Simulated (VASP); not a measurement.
# CrCuO₂: G0W0, by functional

CrCuO₂, R-3m (no. 166), 4 atoms in the cell.

| Functional | Quasiparticle gap on the mesh (eV) | Gap of the starting point on the mesh (eV) | Quasiparticle gap at the zone centre (eV) | Starting gap at the zone centre (eV) | Correction of the gap between the band edges on the mesh (eV) | Time (s) |
|---|---|---|---|---|---|---|
| PBE | 2.40 | 1.19 | 3.28 | 2.19 | 1.21 | 234 |
| HSE06 | 3.54 | 3.21 | 5.55 | 5.27 | 0.34 | 2166 |

Limits: the gaps are those between levels on the mesh, so a band edge that lies off it isn't seen; an odd mesh misses the points of the zone boundary, where band edges often lie.

## Input of the first row

INCAR.step1:
```
SYSTEM = CrCuO2
  ALGO = All
  EDIFF = 1E-8
  ENCUT = 500
  GGA = PE
  ISEARCH = 1
  ISMEAR = 0
  ISPIN = 2
  KPAR = 4
  LASPH = .True.
  LCHARG = .False.
  LMAXMIX = 4
  LORBIT = 11
  LREAL = .False.
  LWAVE = .True.
  MAGMOM = 0.6 -3 0 0
  NELM = 150
  PREC = Accurate
  SIGMA = 0.05
```

INCAR.step2, as INCAR.step1 but for:
```
- ALGO = All
- ISEARCH = 1
- NELM = 150
+ ALGO = Exact
+ ISTART = 1
+ LOPTICS = .True.
+ NBANDS = 136
+ NELM = 1
```

INCAR.step3, as INCAR.step2 but for:
```
- ALGO = Exact
- EDIFF = 1E-8
- LOPTICS = .True.
- LWAVE = .True.
- NELM = 1
+ ALGO = EVGW0
+ ENCUTGW = 130
+ LWAVE = .False.
+ NBANDSGW = 24
+ NELMGW = 1
+ NOMEGA = 96
+ OMEGAMAX = 30
+ PRECFOCK = Fast
```

KPOINTS:
```
k-points
0
Gamma
  3 3 3
```

POSCAR:
```
CrCuO2
1.0
    1.4867000000      0.8583466452      5.7000000000
   -1.4867000000      0.8583466452      5.7000000000
    0.0000000000     -1.7166932904      5.7000000000
Cu Cr O
1 1 2
Direct
    0.0000000000      0.0000000000      0.0000000000
    0.5000000000      0.5000000000      0.5000000000
    0.8920800000      0.8920800000      0.8920800000
    0.1079200000      0.1079200000      0.1079200000
```

Commands (each step's output is kept before the next begins):
```
cat potpaw_PBE.64/Cu_GW/POTCAR potpaw_PBE.64/Cr_sv_GW/POTCAR potpaw_PBE.64/O_GW/POTCAR > POTCAR
cp INCAR.step1 INCAR
mpirun -np 4 vasp_std > vasp.out
cp INCAR.step2 INCAR
mpirun -np 4 vasp_std > vasp.out
cp INCAR.step3 INCAR
mpirun -np 4 vasp_std > vasp.out
```

VASP 6.6.1 took 234 s on 4 cores (Intel Xeon 6975P-C (Granite Rapids)), a shared host.
